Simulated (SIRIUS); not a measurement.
TiP:

```
Ti P
1.0
     0.00000    2.77530    2.77530
     2.77530    0.00000    2.77530
     2.77530    2.77530    0.00000
Ti P
1 1
Direct
  0.50000 0.50000 0.50000
  0.25000 0.25000 0.25000
```

The cell was built by a generator and needn't be a form met in nature.

Base run:

```yaml
Program: SIRIUS 7.10.0
Functional: PBE
Potentials_or_basis: PseudoDojo 0.4.1 PBE standard (scalar relativistic)
Cutoff: 1152 eV
Density_cutoff: 4606 eV
k_mesh: 8 × 8 × 8
Occupations: fermi-dirac, width 0.05 eV
Spin: no spin polarisation
Hubbard_terms: Ti d U = 4 eV
```

Its results: band gap on the k mesh none (metal or under the smearing width); pressure 3.7 GPa.

After a change of settings the same cell gave: band gap on the k mesh none (metal or under the smearing width); pressure 1.7 GPa. Which change was it?
A. hubbard terms from Ti d U = 4 eV to Ti d U = 2 eV
B. hubbard terms from Ti d U = 4 eV to Ti d U = 6 eV
C. hubbard terms from Ti d U = 4 eV to none; hubbard projectors from orthogonalised atomic orbitals to none; start of the occupations from the program's own to none

A.

Caveats: U without spin polarisation on a metal has little footing; the U is typed as a test and isn't derived for this compound.

Wall times with 2 atoms in the input: PBE single point, 44 s; PBE+U single point (4 runs), 57 to 68 s each. They ran on one thread of Arm Neoverse V1. This isn't a like-for-like benchmark. The hosts were shared, so the times are rough.
